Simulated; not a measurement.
## Is this B₂O₃ structure a true minimum?

It was reached by relaxing an invented guess, and it needn't be the stable form of this composition.

These are results of DFT PBE, scalar-relativistic, plane waves, PAW, not measurements. Plane waves to 420 eV, a k mesh through Γ of 4×4×4 on the computed 10-atom cell and Gaussian smearing (0.02 eV); no spin polarisation.

The cell below (10 atoms, space group I4_132 (No. 214)) is relaxed within its symmetry.

```xyz
10
Lattice="-3.8366 3.8366 3.8366 3.8366 -3.8366 3.8366 3.8366 3.8366 -3.8366" Properties=species:S:1:pos:R:3 pbc="T T T"
B     2.8774    2.8774    2.8774
B     0.9591    4.7957   -0.9591
B     4.7957   -0.9591    0.9591
B    -0.9591    0.9591    4.7957
O     3.8366    1.9183    2.8774
O     1.9183    2.8774    3.8366
O     2.8774    3.8366    1.9183
O     4.7957    0.0000    1.9183
O     1.9183    4.7957    0.0000
O     0.0000    1.9183    4.7957
```

For the test it was strained at random (σ = 1.5 % a component), the atoms were moved at random (σ = 0.10 Å), and all was relaxed again on a coarse 4×4×4 mesh (in the run’s order of axes) with 0.10 eV smearing, with no symmetry imposed.

**Question.** Does it come back?

**Answer.** It doesn't return. The energy falls by 75 meV/atom on that mesh, the volume changes by -26.3 %, and the end has space group I2_13 (No. 199) at a loose tolerance. Relaxed again on a 6×6×6 mesh with 0.02 eV smearing, the new structure lies 75 meV/atom below the first (mesh in the axes of the run's cell; the cell below is made exact in the group named). Space group I2_13 (No. 199), cubic, a = 6.911 Å. B is surrounded by 3 O at 1.37 Å; O has 2 B at 1.37 Å.

```cif
data_structure
_symmetry_space_group_name_H-M 'I2_13'
_symmetry_Int_Tables_number 199
_cell_length_a 6.9111
_cell_length_b 6.9111
_cell_length_c 6.9111
_cell_angle_alpha 90.000
_cell_angle_beta 90.000
_cell_angle_gamma 90.000
_cell_volume 330.09
loop_
_atom_site_label
_atom_site_type_symbol
_atom_site_symmetry_multiplicity
_atom_site_Wyckoff_symbol
_atom_site_fract_x
_atom_site_fract_y
_atom_site_fract_z
_atom_site_occupancy
B1 B 8 a 0.34311 0.34311 0.34311 1
O1 O 12 b 0.25000 0.26483 0.50000 1
```

Wall-clock times with 10 atoms in the input, where recorded: PBE single point, 1 s; PBE cell relaxation (3 runs), 2.7 to 82 s each. They ran on 4 threads of Arm Neoverse V2. Launch command: `dft run input.yaml --threads 4 --pin off --max-ram 8192MiB --backend cpu --events-out ev --progress --plain --runs-dir out`. Each time covers all that its run computed. The hosts were shared, so the times are rough. The program was a development build.
